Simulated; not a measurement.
# ThSO (element-swapped structure): how the settings move a single-point run

Question: which choices in the input matter for ThSO (element-swapped structure)?

Program: an electronic-structure code. Level of theory: reference: DFT r2SCAN, plane waves, PAW, scalar-relativistic, no spin polarisation. These are calculated values, not measurements.

### 1 Starting point

Symmetry: P4/nmm, No. 129, tetragonal system. The conventional cell has a = 3.943 Å, b = 3.943 Å, c = 6.890 Å, α = 90.00°, β = 90.00°, γ = 90.00°. Th (site symmetry 4mm) has 4 O at 2.37 Å and 5 S at 3.03 to 3.08 Å as nearest neighbours. S (site symmetry 4mm) is surrounded by 5 Th at 3.03 to 3.08 Å. Around O (site symmetry -4m2) lie 4 Th at 2.37 Å.

Structure file:

```
CELL_PARAMETERS angstrom
3.94341 0.00000 0.00000
0.00000 3.94341 0.00000
0.00000 0.00000 6.89017
ATOMIC_POSITIONS crystal
Th 0.25000 0.25000 0.18955
Th 0.75000 0.75000 0.81045
S 0.25000 0.25000 0.63670
S 0.75000 0.75000 0.36330
O 0.75000 0.25000 0.00000
O 0.25000 0.75000 0.00000
```

### 2 The reference run

input.yaml reads:

```yaml
crystal:
  lattice:
    - [3.943409, 0.0, 0.0]
    - [0.0, 3.943409, 0.0]
    - [0.0, 0.0, 6.890169]
  atoms:
    - { symbol: Th, position: [0.25, 0.25, 0.18955] }
    - { symbol: Th, position: [0.75, 0.75, 0.81045] }
    - { symbol: S, position: [0.25, 0.25, 0.6367] }
    - { symbol: S, position: [0.75, 0.75, 0.3633] }
    - { symbol: O, position: [0.75, 0.25, 0.0] }
    - { symbol: O, position: [0.25, 0.75, 0.0] }
  symmetry: { tolerance: 0.0003 }
kpoints:
  mp_grid: { grid: [5, 5, 3], shift: [0, 0, 0] }
magnetization:
  spin_polarized: false
scf:
  occupations: { method: fermi_dirac }
hamiltonian:
  pseudopotentials: { kind: paw }
  xc: r2scan
basis:
  ecutwfc: 500
output:
  forces: true
  stress: true
  eigenvalues: true
```

Launch:

```console
$ dft run input.yaml --threads 1 --pin off --max-ram 2560MiB --backend cpu --events-out ev --progress --plain --runs-dir out
```

Output, cut to the lines that bear on the results:

```text
Warning: RAYON_NUM_THREADS=1 ignored (pool sized by the plan → 1); use --threads N
[...]
Pseudopotentials: kind: paw
Pseudopotential: Th, paw, valence charge 12, recommended cutoff 500 eV (meta_gga), Th.paw
Pseudopotential: S, paw, valence charge 6, recommended cutoff 500 eV (meta_gga), S.paw
Pseudopotential: O, paw, valence charge 6, recommended cutoff 500 eV (meta_gga), O.paw
Functional definition: r2SCAN
[...]
Crystal: 6 atoms, lattice volume = 107.145 Å³
Basis set: ecut = 500 eV, 2697 PW (Γ), exchange–correlation on 120×120×216 points (64 copies of the dense FFT grid, shifted against one another)
Bands: 30, of which v1, the nominal top of the filled ones, is band 24 counted from 1 (23 counted from 0)
Symmetry: 16 space group operations
Space group: P4/nmm (ITA 129), of the structure as read, at distance tolerance 1.4e-3 Å
k-points: 12 of 75
[...]
SCF iter   1: F=—  HF=-29452.574690 eV  |F-HF|=—  |Δ(HF+E_count)|=         —  Δρ=1.23e-2  dr2=2.25e-1  dr2_τ=2.05e-1  ethr=1.77e-3  ⟨swp⟩=6.1  Hψ=1675  notcnv=0
[...]
SCF iter   7: F=-29452.723061 eV  HF=-29452.723061 eV  |F-HF|=7.52e-9  |Δ(HF+E_count)|=   2.42e-8  Δρ=3.85e-6  dr2=1.71e-8  dr2_τ=1.12e-9  ethr=2.08e-10  ⟨swp⟩=9.8  Hψ=1968  notcnv=0
[...]
SCF converged after 7 iterations
Free energy (F): -29452.723061 eV
[...]
E sigma→0 (E₀):  -29452.723043 eV
Entropy (-TS):   -0.000035 eV (-0.006 meV/atom)
Fermi energy:    12.976903 eV
[...]
--- Forces (eV/Å), atoms counted from 1 ---
  atom   1  Th     0.00000000     0.00000000     1.72858836
  atom   2  Th     0.00000000     0.00000000    -1.72858836
  atom   3  S      0.00000000     0.00000000     0.33851896
  atom   4  S      0.00000000     0.00000000    -0.33851896
  atom   5  O      0.00000000     0.00000000     0.00000000
  atom   6  O      0.00000000     0.00000000     0.00000000
[...]
--- Stress (GPa, compression-positive) ---
        3.073599       0.000000       0.000000
        0.000000       3.073599       0.000000
        0.000000       0.000000       1.109373
  P = ⅓ Tr σ = 2.4189 GPa (24.189 kbar)
--- Band table (eV; the first three rows and the last of 12) ---
[...]
```

Run time: 6.5 s. Hardware: 1 thread of Arm Neoverse V2, shared host; peak memory 0.59 GiB.

### 3 Variant: symmetry.detect false, tolerance left out

input.yaml, as its differences from that of step 2:

```diff
@@ -12,3 +12,3 @@
     - { symbol: O, position: [0.25, 0.75, 0.0] }
-  symmetry: { tolerance: 0.0003 }
+  symmetry: { detect: false }
 kpoints:
@@ -28 +28,5 @@
   eigenvalues: true
+  write_density: true
+  write_potential: true
+  elf: true
+  volumetric_format: npy
```

Launch:

```console
$ dft run input.yaml --threads 1 --pin off --max-ram 2560MiB --backend cpu --events-out ev --progress --plain --runs-dir out
```

Output, cut to the lines that bear on the results:

```text
Warning: RAYON_NUM_THREADS=1 ignored (pool sized by the plan → 1); use --threads N
[...]
Pseudopotentials: kind: paw
Pseudopotential: Th, paw, valence charge 12, recommended cutoff 500 eV (meta_gga), Th.paw
Pseudopotential: S, paw, valence charge 6, recommended cutoff 500 eV (meta_gga), S.paw
Pseudopotential: O, paw, valence charge 6, recommended cutoff 500 eV (meta_gga), O.paw
Functional definition: r2SCAN
[...]
Crystal: 6 atoms, lattice volume = 107.145 Å³
Basis set: ecut = 500 eV, 2697 PW (Γ), exchange–correlation on 120×120×216 points (64 copies of the dense FFT grid, shifted against one another)
Bands: 30, of which v1, the nominal top of the filled ones, is band 24 counted from 1 (23 counted from 0)
Symmetry: 1 space group operations
k-points: 38 of 75 (time reversal used)
[...]
SCF iter   1: F=—  HF=-29452.574717 eV  |F-HF|=—  |Δ(HF+E_count)|=         —  Δρ=1.23e-2  dr2=2.25e-1  dr2_τ=2.05e-1  ethr=1.77e-3  ⟨swp⟩=5.8  Hψ=5192  notcnv=0
[...]
SCF iter   7: F=-29452.723061 eV  HF=-29452.723061 eV  |F-HF|=7.48e-9  |Δ(HF+E_count)|=   2.79e-8  Δρ=3.85e-6  dr2=1.72e-8  dr2_τ=1.10e-9  ethr=2.08e-10  ⟨swp⟩=14.4  Hψ=10065  notcnv=0
[...]
SCF converged after 7 iterations
Free energy (F): -29452.723061 eV
[...]
E sigma→0 (E₀):  -29452.723043 eV
Entropy (-TS):   -0.000035 eV (-0.006 meV/atom)
Fermi energy:    12.976903 eV
[...]
--- Forces (eV/Å), atoms counted from 1 ---
  atom   1  Th     0.00000004    -0.00000005     1.72858927
  atom   2  Th     0.00000002     0.00000005    -1.72858907
  atom   3  S      0.00000002     0.00000002     0.33851854
  atom   4  S     -0.00000002    -0.00000002    -0.33851833
  atom   5  O      0.00000002     0.00000004    -0.00000013
  atom   6  O      0.00000000    -0.00000003     0.00000001
[...]
--- Stress (GPa, compression-positive) ---
        3.073599      -0.000000       0.000000
       -0.000000       3.073599      -0.000000
        0.000000      -0.000000       1.109376
  P = ⅓ Tr σ = 2.4189 GPa (24.189 kbar)
--- Band table (eV; the first three rows and the last of 38) ---
[...]
```

It took 34 s on 1 thread of Arm Neoverse V2, shared host; peak memory 0.55 GiB.

Energy and cycle count are those of the reference, so the change (use of symmetry) left the result and the number of cycles as they were.

### 4 Changed: ecutrho_ratio 9

input.yaml, as its differences from that of step 2:

```diff
@@ -24,2 +24,3 @@
   ecutwfc: 500
+  ecutrho_ratio: 9
 output:
@@ -28 +29,5 @@
   eigenvalues: true
+  write_density: true
+  write_potential: true
+  elf: true
+  volumetric_format: npy
```

Launch:

```console
$ dft run input.yaml --threads 1 --pin off --max-ram 2560MiB --backend cpu --events-out ev --progress --plain --runs-dir out
```

Output, cut to the lines that bear on the results:

```text
Warning: RAYON_NUM_THREADS=1 ignored (pool sized by the plan → 1); use --threads N
[...]
Pseudopotentials: kind: paw
Pseudopotential: Th, paw, valence charge 12, recommended cutoff 500 eV (meta_gga), Th.paw
Pseudopotential: S, paw, valence charge 6, recommended cutoff 500 eV (meta_gga), S.paw
Pseudopotential: O, paw, valence charge 6, recommended cutoff 500 eV (meta_gga), O.paw
Functional definition: r2SCAN
[...]
Crystal: 6 atoms, lattice volume = 107.145 Å³
Basis set: ecut = 500 eV, 2697 PW (Γ), exchange–correlation on 180×180×320 points (64 copies of the dense FFT grid, shifted against one another)
Bands: 30, of which v1, the nominal top of the filled ones, is band 24 counted from 1 (23 counted from 0)
Symmetry: 16 space group operations
Space group: P4/nmm (ITA 129), of the structure as read, at distance tolerance 1.4e-3 Å
k-points: 12 of 75
[...]
SCF iter   7: F=-29452.723071 eV  HF=-29452.723071 eV  |F-HF|=7.55e-9  |Δ(HF+E_count)|=   2.37e-8  Δρ=3.88e-6  dr2=1.74e-8  dr2_τ=1.14e-9  ethr=2.08e-10  ⟨swp⟩=14.8  Hψ=3191  notcnv=0
[...]
SCF converged after 7 iterations
Free energy (F): -29452.723071 eV
[...]
E sigma→0 (E₀):  -29452.723053 eV
Entropy (-TS):   -0.000035 eV (-0.006 meV/atom)
Fermi energy:    12.976903 eV
[...]
--- Forces (eV/Å), atoms counted from 1 ---
  atom   1  Th     0.00000000     0.00000000     1.72858957
  atom   2  Th     0.00000000     0.00000000    -1.72858957
  atom   3  S      0.00000000     0.00000000     0.33851810
  atom   4  S      0.00000000     0.00000000    -0.33851810
  atom   5  O      0.00000000     0.00000000     0.00000000
  atom   6  O      0.00000000     0.00000000    -0.00000000
[...]
--- Stress (GPa, compression-positive) ---
        3.073616       0.000000       0.000000
        0.000000       3.073616       0.000000
        0.000000       0.000000       1.109365
  P = ⅓ Tr σ = 2.4189 GPa (24.189 kbar)
--- Band table (eV; the first three rows and the last of 12) ---
[...]
```

Wall time 12 s (1 thread of Arm Neoverse V2, shared host); peak memory 1.1 GiB.

Changing the numerical grids leaves the energy as it was (0.0 meV/atom).

### 5 Changing settings: xc rpbe

input.yaml, as its differences from that of step 2:

```diff
@@ -21,3 +21,3 @@
   pseudopotentials: { kind: paw }
-  xc: r2scan
+  xc: rpbe
 basis:
```

Launch:

```console
$ dft run input.yaml --threads 1 --pin off --max-ram 2560MiB --backend cpu --events-out ev --progress --plain --runs-dir out
```

Output:

```text
Warning: RAYON_NUM_THREADS=1 ignored (pool sized by the plan → 1); use --threads N
Engine: dft, aarch64-unknown-linux-gnu
Pseudopotentials: kind: paw
Pseudopotential: Th, paw, valence charge 12, recommended cutoff 420 eV (normal), Th.paw
Pseudopotential: S, paw, valence charge 6, recommended cutoff 420 eV (normal), S.paw
Pseudopotential: O, paw, valence charge 6, recommended cutoff 420 eV (normal), O.paw
Functional definition: RPBE
  parameter kappa = 0.804
  parameter beta = 0.06672455060314922
  exchange = rpbe_x(kappa = kappa, mu = beta*pi^2/3)
  correlation = pbe_c(beta = beta)
Crystal: 6 atoms, lattice volume = 107.145 Å³
Basis set: ecut = 500 eV, 2697 PW (Γ), exchange–correlation on 60×60×108 points (8 copies of the dense FFT grid, shifted against one another)
Bands: 30, of which v1, the nominal top of the filled ones, is band 24 counted from 1 (23 counted from 0)
Symmetry: 16 space group operations
Space group: P4/nmm (ITA 129), of the structure as read, at distance tolerance 1.4e-3 Å
k-points: 12 of 75
Non-local potential: Th, projectors of the file, l = 0: 3, l = 1: 2, l = 2: 2, l = 3: 3
Non-local potential: S, projectors of the file, l = 0: 2, l = 1: 2, l = 2: 2
Non-local potential: O, projectors of the file, l = 0: 2, l = 1: 2, l = 2: 1
PAW form: soft (Blöchl's): semilocal exchange-correlation on the pseudo side does not see the compensation charge
PAW frozen core: Th, regenerated for the run's functional, and the local potential with it (the file was generated under x = pbe(κ = 0.804, μ = 0.2195149727645171), c = pbe(β = 0.06672455060314922))
PAW frozen core: S, regenerated for the run's functional, and the local potential with it (the file was generated under x = pbe(κ = 0.804, μ = 0.2195149727645171), c = pbe(β = 0.06672455060314922))
PAW frozen core: O, regenerated for the run's functional, and the local potential with it (the file was generated under x = pbe(κ = 0.804, μ = 0.2195149727645171), c = pbe(β = 0.06672455060314922))
PAW one-centre angular grid: Th, 590 points (default); XC on 64 Gauss nodes
PAW one-centre angular grid: S, 110 points (default); XC on 64 Gauss nodes
PAW one-centre angular grid: O, 110 points (default); XC on 64 Gauss nodes
Initial density: superposition of atomic densities (neutral atoms: chi_scale 0, normalization atom), corrected by the library's trained network
Initial wavefunctions: pseudopotential atomic-orbital guess
Functional: x = rpbe, c = pbe(β = 0.06672455060314922)
SCF iter   1: F=—  HF=-29465.828093 eV  |F-HF|=—  |Δ(HF+E_count)|=         —  Δρ=4.92e-3  dr2=9.62e-3  ethr=1.77e-3  ⟨swp⟩=5.4  Hψ=1584  notcnv=0
preconditioner: auto → Resta (q_TF=auto, 2.387 Å⁻¹)  ε∞=5.0  [insulator: Δε(μ)=1.224 eV  Ē_g=11.939 eV  σ=0.100 eV  W_gap=1.00  n_scr=20 (ndim 8)  ℏωp=23.8 eV  f_vac=0.000  D(μ)=0.00/eV (n_scr^D=0)  ε∞_Penn≈5.0]
SCF iter   2: F=—  HF=-29465.836180 eV  |F-HF|=—  |Δ(HF+E_count)|=   8.09e-3  Δρ=2.76e-3  dr2=2.54e-3  ethr=2.00e-5  ⟨swp⟩=2.2  Hψ=709  notcnv=0
SCF iter   3: F=—  HF=-29465.840565 eV  |F-HF|=—  |Δ(HF+E_count)|=   4.38e-3  Δρ=1.19e-3  dr2=1.19e-3  ethr=5.30e-6  ⟨swp⟩=2.1  Hψ=631  notcnv=0
SCF iter   4: F=—  HF=-29465.840519 eV  |F-HF|=—  |Δ(HF+E_count)|=   4.59e-5  Δρ=1.66e-4  dr2=2.36e-5  ethr=2.48e-6  ⟨swp⟩=2.1  Hψ=558  notcnv=0
SCF iter   5: F=—  HF=-29465.840593 eV  |F-HF|=—  |Δ(HF+E_count)|=   7.46e-5  Δρ=3.43e-5  dr2=1.35e-6  ethr=4.93e-8  ⟨swp⟩=2.0  Hψ=619  notcnv=0
SCF iter   6: F=-29465.840595 eV  HF=-29465.840595 eV  |F-HF|=1.23e-7  |Δ(HF+E_count)|=   1.66e-6  Δρ=1.03e-5  dr2=8.93e-8  ethr=2.08e-10  ⟨swp⟩=8.0  Hψ=2002  notcnv=0
SCF 1 converged in 6 iterations: F = -29465.840595 eV  dr2 = 8.93e-8
SCF converged after 6 iterations
Free energy (F): -29465.840595 eV
Harris-Foulkes:  -29465.840595 eV  (|F-HF|=1.23e-7)
Internal energy: -29465.840432 eV  (E = F + TS)
E sigma→0 (E₀):  -29465.840514 eV
Entropy (-TS):   -0.000163 eV (-0.027 meV/atom)
Fermi energy:    13.040798 eV
--- Per-component energies (eV) ---
  E_band       = 47.597052
  E_kinetic    = 1025.508751
  E_local      = -1852.326711  (includes V_loc(G=0)·N_el)
  E_nonlocal   = 465.872077
  E_hartree    = 652.536407
  E_xc         = -1126.816960
  E_vxc        = -724.779376  (∫ρ·V_xc dr)
  E_paw        = -25658.509117  (= ΣΔE_a)
  E_vpaw       = -171.748776  (= ΣTr[D̂ρ^β])
  E_aug_tail   = 0.002099  (compensation charges beyond the density's cutoff)
  E_ewald      = -2971.916325
  E_core_change = -0.190655  (= ΣΔE_core)
  E_smearing   = -0.000163  (= −TS)
  E_closure    = 0.000000  (closes the sum)
  Σ components = -29465.840595   (vs F -29465.840595, Δ=0.00e0)
--- Forces (eV/Å), atoms counted from 1 ---
  atom   1  Th     0.00000000     0.00000000     1.83175620
  atom   2  Th     0.00000000     0.00000000    -1.83175620
  atom   3  S      0.00000000     0.00000000     0.22287242
  atom   4  S      0.00000000     0.00000000    -0.22287242
  atom   5  O      0.00000000     0.00000000    -0.00000000
  atom   6  O      0.00000000     0.00000000     0.00000000
  max |Σ_I F_I| component: 3.05e-16 eV/Å
--- Stress (GPa, compression-positive) ---
        6.140117       0.000000       0.000000
        0.000000       6.140117       0.000000
        0.000000       0.000000       4.403271
  P = ⅓ Tr σ = 5.5612 GPa (55.612 kbar)
--- Band table (eV; the first three rows and the last of 12) ---
  k-point 0: bands = ["-26.2854", "-26.1727", "-8.0687", "-6.2012", "-4.4413", "-4.4413", "-4.0193", "-3.9337", "-3.9337", "-2.7158", "0.9596", "1.3090", "7.1531", "7.1608", "7.3835", "7.3835", "8.7249", "8.7249", "9.4291", "10.6274", "10.6274", "12.2281", "12.3846", "12.3846", "13.6054", "14.7184", "15.1488", "15.5302", "15.5302", "15.7230"]
  k-point 1: bands = ["-26.2843", "-26.1739", "-8.0577", "-6.2012", "-4.4331", "-4.4331", "-4.2045", "-3.9435", "-3.9435", "-2.4349", "0.7444", "1.4576", "6.8327", "7.1453", "7.4373", "7.4373", "8.6079", "8.6079", "10.0079", "10.9119", "10.9119", "11.4928", "12.0709", "12.0709", "13.8906", "14.4523", "15.1648", "15.6773", "15.6773", "15.6801"]
  k-point 2: bands = ["-26.2633", "-26.1718", "-8.0738", "-6.8502", "-4.3663", "-4.3078", "-4.0766", "-3.9518", "-3.8686", "-2.3610", "0.9397", "1.4692", "7.1629", "7.3384", "7.4733", "7.5305", "8.4478", "8.8776", "9.8472", "10.3242", "10.4683", "11.3191", "11.8185", "11.9674", "14.2991", "15.0340", "15.3730", "15.4274", "15.5946", "15.7394"]
  k-point 11: bands = ["-26.1744", "-26.1637", "-8.1768", "-8.0720", "-4.6939", "-4.4898", "-4.4141", "-4.2716", "-2.2413", "-2.1276", "1.1654", "1.2603", "6.8689", "7.1852", "8.4633", "8.4829", "8.7933", "8.8478", "9.4693", "9.6484", "10.7104", "11.0507", "11.1925", "11.4017", "15.2056", "15.2240", "15.4409", "15.4929", "15.5246", "15.6002"]
```

It took 2.9 s on 1 thread of Arm Neoverse V2, shared host; peak memory 0.38 GiB.

A change of functional puts the total energy on another scale; the pressure goes from 2.4 to 5.6 GPa, the gap on the mesh goes from 1.57 to 1.22 eV and the largest force goes from 1.73 to 1.83 eV/Å. At this fixed cell a higher pressure means that this functional prefers a larger volume than the reference. Cost: 6 SCF cycles against 7, 2.9 s against 6.5 s.

### 6 All runs together

```tsv
run	ending	energy change	pressure (GPa)	gap (eV)	force (eV/Å)	cycles	time
reference	converged	0	2.4	1.57	1.73	7	6.5 s
1: symmetry.detect false, tolerance left out	converged	0.0 meV/atom	2.4	1.57	1.73	7	34 s
2: ecutrho_ratio 9	converged	0.0 meV/atom	2.4	1.57	1.73	7	12 s
3: xc rpbe	converged	not comparable	5.6	1.22	1.83	6	2.9 s
```

Times don't compare one to one where runs were asked for different outputs or read a saved state (see the inputs); cycles may leave out searches for a lower state.

Residual by cycle in the longest SCF loop of each run; runs are numbered as in the table. The quantity is the density residual dr2, in eV.

```tsv
cycle	reference	run 1	run 2	run 3
1	0.225	0.225	0.225	0.00962
2	0.0204	0.0204	0.0204	0.00254
3	0.00307	0.00307	0.00307	0.00119
4	2.1e-4	2.1e-4	2.1e-4	2.4e-5
5	1.2e-5	1.2e-5	1.2e-5	1.3e-6
6	6.2e-7	6.2e-7	6.2e-7	8.9e-8
7	1.7e-8	1.7e-8	1.7e-8	-
```

Of the converged runs whose energies compare with the reference's, none moves it noticeably. The pressure spans 2.4 to 5.6 GPa over the reference and the converged variants. The gap spans 1.22 to 1.57 eV over the reference and the converged variants. The gap of the reference lacks spin-orbit coupling, though the cell holds Th.

The reference is no final answer either: spin-orbit coupling, which can shrink the gap with elements this heavy, is left out; the cell is far from equilibrium (forces up to 1.7 eV/Å), so its values aren't those of the relaxed material; the structure is made up and not relaxed.
